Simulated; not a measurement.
Runs of the program on TiTe. Symmetry: Fm-3m, No. 225, cubic system. The conventional cell has a = 6.100 Å, b = 6.100 Å, c = 6.100 Å, α = 90.00°, β = 90.00°, γ = 90.00°. Around Ti (site symmetry m-3m) lie 6 Te at 3.05 Å. Te (site symmetry m-3m) is surrounded by 6 Ti at 3.05 Å. The cell comes from a database or a generator and needn't be the stable form of this composition.

```csv
task,level,U,cell,k mesh,cutoff (eV),hubbard projectors,double counting,points for each segment of the path,gap on the mesh (eV),pressure (GPa),relaxed volume (Å³/atom)
single point,r2SCAN+U,Ti d U = 3 eV,as given,8 × 8 × 8,500,ortho-atomic (the default),fll (the default),-,none,(a),-
single point,r2SCAN+U,Ti d U = 8 eV,as given,8 × 8 × 8,500,ortho-atomic (the default),fll (the default),-,none,-4.6,-
single point,r2SCAN+U,Ti d U = 6 eV,as given,8 × 8 × 8,500,ortho-atomic (the default),fll (the default),-,none,-6.3,-
band structure,PBE,-,as given,6 × 6 × 6,420,-,-,14,none,(c),-
single point,r2SCAN+U,Ti d U = 5 eV,as given,8 × 8 × 8,500,ortho-atomic (the default),fll (the default),-,none,-7.2,-
relaxation of cell and atoms,BLYP+D3(BJ),-,relaxed,8 × 8 × 8,420,-,-,-,none,0.0,21.40
single point,r2SCAN+U,Ti d U = 2 eV,as given,8 × 8 × 8,500,ortho-atomic (the default),fll (the default),-,none,-9.7,-
relaxation of cell and atoms,PBE,-,relaxed,6 × 6 × 6,420,-,-,-,none,0.0,(b)
```

Alike in all rows: potentials or basis built-in PAW; no spin polarisation; smearing fermi-dirac 0.05 eV.

Estimate the missing entries.

(a) -8.9; (b) 22.60; (c) -10.7.

Caveats: the PAW data sets come from PBE, with cores solved anew for the run's functional, which leaves a small shift of forces and pressure (some runs); U without spin polarisation on a metal has little footing (some runs); the U is typed as a test and isn't derived for this compound (some runs); the volume moved by over 15 % (some runs); the plane-wave basis is chosen anew once the cell has moved, so the energies of steps on either side of that aren't comparable (some runs); spin-orbit coupling is left out, which moves the levels of the heavy elements (some runs); pairwise dispersion overbinds metals, which lowers pressure and volume (some runs).

A k mesh can miss the band edges, and the runs leave out spin-orbit coupling on Te.

A gap of «none» marks a metal or a gap under the smearing width.

Wall-clock times with 2 atoms in the input: PBE band structure, 2.3 s; PBE cell relaxation, 5.2 s; r2SCAN+U single point (5 runs), 5 to 6 s each; BLYP+D3(BJ) cell relaxation, 8.9 s. They ran on 2 threads of Arm Neoverse V1. Launch command: `dft run input.yaml --threads 2 --pin off --max-ram 5632MiB --backend cpu --events-out ev --progress --plain --runs-dir out`. This isn't a like-for-like benchmark. The hosts were shared, and the program was a development build.
